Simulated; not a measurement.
Method: DFT PBE, scalar-relativistic, plane waves, PAW. Settings: cutoff 420 eV, Γ-centred meshes spaced at most about 0.3 Å⁻¹, and about 0.25 Å⁻¹ or finer for metals (2π included), Gaussian smearing. Spin is collinear.

The zero of energy is the elements' standard structures at the same level; no fitted shifts are applied.

Temperature and zero-point effects are left out. Only the structures computed here compete, so a lower one can exist. Spin–orbit coupling, which can matter for Pt, is left out. The magnetic state reached may not be the lowest.

A search for Ni3Pt2 gave 4 distinct relaxed structures. Coordination counts all near atoms (those within 1.25 times the shortest distance at each site; a plus sign parts nearer from farther groups). Cells relaxed within their symmetry can be saddle points.

**Question.** Which structure of Ni3Pt2 came out lowest?

**Answer.** The one with Ni and Pt ordered on fcc sites, space group C2/m (No. 12), reached from: Ni and Pt ordered on fcc sites. It has a = 8.250 Å, b = 3.742 Å, c = 5.849 Å, β = 134.1°, 13.0 Å³/atom, no gap on the mesh, site moments summing to 0.59 μB/atom. Ni on a site of symmetry 2/m is surrounded by 6 Pt at 2.59–2.68 Å and 6 Ni at 2.62–2.67 Å; Ni on a site of symmetry m is surrounded by 6 Pt at 2.57–2.67 Å and 6 Ni at 2.60–2.67 Å; around Pt lie 9 Ni at 2.57–2.68 Å and 3 Pt at 2.67–2.70 Å. Its energy over the elements is −0.07 eV/atom. It lies below the elements, which doesn't yet make it stable against other compounds or structures. An observed structure of this formula, if there is one, may be missing.

```
Ni Pt
1.0
     4.12507   -1.87117    0.00000
     4.12507    1.87117    0.00000
    -4.07040    0.00000    4.20097
Ni Pt
3 2
Direct
  0.00000 0.00000 0.00000
  0.19813 0.19813 0.59428
  0.80187 0.80187 0.40572
  0.59235 0.59235 0.79880
  0.40765 0.40765 0.20120
```

**Question.** How much higher is the P-6m2 structure with 13.2 Å³/atom and coordination Ni 12, Pt 9+3 (reached from: Ni and Pt ordered on hcp sites)?

**Answer.** 135 meV/atom. It has no gap on its mesh. It has parallel moments up to 0.8 μB.

**Question.** How much higher is the P-3m1 structure with 13.2 Å³/atom and coordination Ni 12, Pt 9+3 (reached from: Ni and Pt ordered on hcp sites)?

**Answer.** 133 meV/atom. It has no gap on its mesh. It has parallel moments up to 0.8 μB.

Some structure types and database cells were kept out of the candidates from the start, so a known form may be missing.
